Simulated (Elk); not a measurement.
Band table of a virtual crystal with nuclear charges 40.81

```
cell (Å)
  0.0000 2.1227 2.1227
  2.1227 0.0000 2.1227
  2.1227 2.1227 0.0000
atom  nuclear charge  fractional position
  1  40.81  0.0000 0.0000 0.0000
```

The cell is a prototype at a set volume, not relaxed; it needn't be the stable phase.

All numbers are PBE results (scalar-relativistic) from Elk 11.2.3 (with local patches), with a Γ-centred 16×16×16 k mesh, Fermi–Dirac smearing of 0.054 eV, R·Kmax = 7.5, lmax = 8, sphere radii Z=40.81 2.60 bohr, no spin polarisation. Methods: all-electron APW+lo with Dirac cores.

This run: fcc structure.

Fractional nuclear charges stand for the mean of neighbouring elements (virtual-crystal approximation).

Elk's basis wasn't converged run by run.

Path points, in fractions of the reciprocal vectors: Γ (0.000, 0.000, 0.000), X (0.500, 0.000, 0.500), U (0.625, 0.250, 0.625), K (0.375, 0.375, 0.750), L (0.500, 0.500, 0.500), W (0.500, 0.250, 0.750). The distance column jumps between branches of the path. Levels in eV from the Fermi level; bands 5 to 10, counted from the lowest band of the run. The gap is zero.

```
# k(1/Å) point b5 b6 b7 b8 b9 b10
0.000 Γ -6.13 0.24 0.24 0.24 2.88 2.88
0.211 - -5.88 -0.02 0.39 0.39 2.58 2.97
0.423 - -5.18 -0.66 0.85 0.85 1.82 3.20
0.634 - -4.24 -1.43 1.00 1.60 1.60 3.56
0.846 - -3.55 -2.16 0.78 2.58 2.58 3.99
1.057 - -3.55 -2.73 1.65 3.75 3.75 4.42
1.269 - -3.83 -3.09 2.95 4.74 4.89 4.89
1.480 X -3.96 -3.20 3.60 4.87 5.46 5.46
1.654 - -3.83 -3.07 2.83 4.53 5.35 6.34
1.829 - -3.47 -2.68 1.69 3.77 5.03 7.89
2.003 U -3.00 -2.11 0.67 2.94 4.55 8.50
2.910 K -3.00 -2.11 0.67 2.94 4.55 8.50
3.106 - -2.38 -1.59 -0.23 2.16 3.88 7.64
3.302 - -1.97 -1.32 -0.84 1.65 3.12 7.06
3.498 - -2.50 -1.13 -0.64 1.42 2.34 6.05
3.694 - -3.43 -1.11 0.08 1.50 1.64 4.70
3.891 - -4.43 -0.82 0.57 1.05 1.83 3.55
4.087 - -5.31 -0.36 0.61 0.61 2.29 2.98
4.283 - -5.92 0.06 0.33 0.36 2.71 2.88
4.479 Γ -6.13 0.24 0.24 0.24 2.88 2.88
4.693 - -5.88 0.04 0.36 0.36 2.78 2.78
4.907 - -5.19 -0.37 0.59 0.59 2.65 2.65
5.120 - -4.34 -0.58 0.62 0.62 2.95 2.95
5.334 - -3.82 -0.12 0.39 0.39 3.73 3.73
5.547 - -3.72 0.15 0.15 0.86 4.53 4.53
5.761 L -3.74 0.06 0.06 1.38 4.88 4.88
5.935 - -3.58 -0.21 0.21 1.14 4.83 5.29
6.110 - -3.12 -0.83 0.59 0.65 4.69 6.24
6.284 - -2.48 -1.51 -0.02 1.33 4.52 7.43
6.459 - -2.07 -1.80 -0.54 1.95 4.57 8.63
6.633 - -2.43 -1.24 -0.88 2.08 5.08 9.69
6.807 W -2.55 -1.00 -1.00 2.02 5.44 10.18
6.992 - -2.83 -1.93 0.13 2.50 5.44 9.08
7.177 - -3.37 -2.63 1.40 3.51 5.44 7.74
7.362 - -3.81 -3.06 2.73 4.47 5.46 6.33
7.547 X -3.96 -3.20 3.60 4.87 5.46 5.46
```

Run time: the Elk run behind this took 20 s on one thread of Intel Xeon Platinum 8259CL (Skylake/Cascade Lake). The command was `OMP_NUM_THREADS=1 elk`. The host was shared with other jobs.
